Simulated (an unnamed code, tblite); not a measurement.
## A script for Be2TeO (GFN1-xTB)

These are simulated results from tblite 0.8.0, not measurements. The cell was built from a prototype and was relaxed with r2SCAN in plane waves (unnamed code). It may be hypothetical. All runs are without spin polarisation.

Space group R3m (No. 160), trigonal; conventional cell a = 3.485 Å, c = 16.678 Å, 14.62 Å³ an atom. Around O lie 4 Be at 1.58–2.05 Å; around Te lie 4 Be at 2.32–2.41 Å; around Be lie 3 O at 2.05 Å and 1 Te at 2.41 Å; around Be lie 1 O at 1.58 Å and 3 Te at 2.32 Å.

tblite solves periodic systems at the zone centre alone, so the script builds a cluster of 3×3×1 conventional cells (108 atoms), which folds in a coarse mesh of k points.

run.py reads:

```python
import json
from ase import Atoms
from ase.build import make_supercell
from ase.units import Bohr, GPa, Hartree
from tblite.interface import Calculator

atoms = Atoms(['O', 'Te', 'Be', 'Be'],
              cell=[[1.742311, 1.005924, 5.559409], [-1.742311, 1.005924, 5.559409], [0.0, -2.011847, 5.559409]],
              scaled_positions=[[0.004152, 0.004152, 0.004152], [0.501308, 0.501308, 0.501308], [0.645795, 0.645795, 0.645795], [0.098744, 0.098744, 0.098744]],
              pbc=True)
cluster = make_supercell(atoms, [[0, 3, -3], [3, -3, 0], [-1, -1, -1]])
calc = Calculator('GFN1-xTB', cluster.numbers, cluster.positions / Bohr, lattice=cluster.cell[:] / Bohr, periodic=cluster.pbc)
calc.set('temperature', 0.02 / Hartree)
calc.set('max-iter', 150)
res = calc.singlepoint()
levels = res.get('orbital-energies') * Hartree
nv = round(res.get('orbital-occupations').sum() / 2)
cells = len(cluster) // len(atoms)
out = {'energy_per_cell': res.get('energy') * Hartree / cells, 'homo': levels[nv - 1], 'lumo': levels[nv],
       'stress': (-res.get('virial') * Hartree / cluster.get_volume() / GPa).tolist(), 'charges': res.get('charges')[:len(atoms)].tolist(), 'electrons': 2 * nv / cells}
json.dump(out, open('results.json', 'w'))
for key, value in out.items():
    print(key, value)
```

Command: `python run.py`.

The log:

```
------------------------------------------------------------
  cycle        total energy    energy error   density error
------------------------------------------------------------
      1     -265.6672029718  -2.6617674E+02   1.0656973E+00
      2     -274.2619753025  -8.5947723E+00   5.6795830E-01
      3     -274.2871953597  -2.5220057E-02   2.4478676E-01
      4     -274.2950809791  -7.8856194E-03   2.4325612E-02
      5     -274.3119018225  -1.6820843E-02   3.4245942E-03
      6     -274.2796781435   3.2223679E-02   1.4312887E-02
      7     -274.3124426557  -3.2764512E-02   2.1328659E-03
      8     -274.3112839234   1.1587323E-03   3.2061760E-03
      9     -274.3127345136  -1.4505902E-03   9.7720983E-04
     10     -274.3127657457  -3.1232137E-05   3.9203185E-04
     11     -274.3127952303  -2.9484593E-05   7.4431879E-05
     12     -274.3127954153  -1.8493751E-07   7.5712645E-06
------------------------------------------------------------

energy_per_cell -276.4604210173473
homo -11.391073621003176
lumo -11.391072778101922
stress [[9.188913094552737, -0.0012142605939117104, 5.4563732776302e-06], [-0.0012142605939110748, 9.18749591409389, 4.154178864959027e-06], [5.456373277148171e-06, 4.154178864426877e-06, 0.7943475826205137]]
charges [-0.6124124826176911, -0.12933416659837463, 0.46494924575924124, 0.2767873561230927]
electrons 16.0
```

The cycle table is in hartree for the whole cluster, and the lines after it are in eV (the energy for one cell). The printed stress is in GPa and positive in compression, and the pressure is its mean diagonal.

GFN1-xTB gives no gap at the points read. On the same cell, plane-wave PBE (unnamed code, 8×8×8 k points and the special points) gives no gap (an overlap of 0.56 eV at the points read) and r2SCAN no gap (an overlap of 0.46 eV at the points read); on shared hosts these took about 8.5 and 24 core-seconds on the 4-atom cell. Spin-orbit coupling, left out in all these runs, can cut or reorder the gap by tenths of an eV, up to about 1 eV with Pb or Bi.

The same script was run on cells scaled at fixed shape and fractional coordinates:

```
volume (Å³/atom)  energy (meV/atom)  pressure (GPa, positive in compression)  gap (eV)
           12.86              174.9                                    27.98      0.00
           13.74               58.2                                    15.39      0.00
           14.62                0.0                                     6.39      0.00
           15.49              -16.2                                    -0.14      0.00
           16.37               -1.6                                    -4.94      0.00
```

A Birch-Murnaghan fit puts the minimum at 15.47 Å³/atom, 5.8 % above the given cell, with a bulk modulus of 98.7 GPa at fixed shape.

xTB was fitted mostly to molecules, and a small cluster samples few k points, so gaps, pressures and kinks along a curve can be far from a solid's.

No spin-orbit coupling is included; it can move band edges with weight on the heavy atoms by tenths of an eV.
